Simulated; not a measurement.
**Ga, bcc: geometry optimisation**

These are results of DFT, BLYP, plane waves (420 eV) with PAW, scalar-relativistic, not measurements. The PAW files were generated under PBE, with cores re-solved for the functional.

k-point mesh 13×13×13, Fermi-Dirac smearing 0.1 eV, no spin polarisation. Cell and atoms relax.

Starting structure:

```xyz
1
Lattice="-1.6984 1.6984 1.6984 1.6984 -1.6984 1.6984 1.6984 1.6984 -1.6984" Properties=species:S:1:pos:R:3 pbc="T T T"
Ga    0.0000    0.0000    0.0000
```

Problem. What cell does the relaxation end in?

Solution. Im-3m with a = 3.526 Å; 21.92 Å³ per atom against 19.59 at the start (11.9 %).

Problem. How much energy does the relaxation gain?

Solution. 28.5 meV per atom.

Path of the relaxation (the plane waves are chosen anew near the end, which can shift the energy a little):

```csv
step,E − E(final) (meV/atom),V (Å³/atom),P (GPa),max force (eV/Å)
0,28.45,19.595,4.37,0.000
1,1.82,21.353,0.84,0.000
2,0.49,21.817,0.15,0.000
3,0.46,21.923,0.01,0.000
4,0.00,21.923,0.01,0.000
```

Cost: the BLYP relaxation behind this took 2.5 s on 2 threads of Intel Xeon Platinum 8488C (Sapphire Rapids). Launch command: `dft run input.yaml --threads 2 --pin off --max-ram 5120MiB --backend cpu --events-out ev --progress --plain --runs-dir out`. The host was shared with other jobs. The program was a development build.
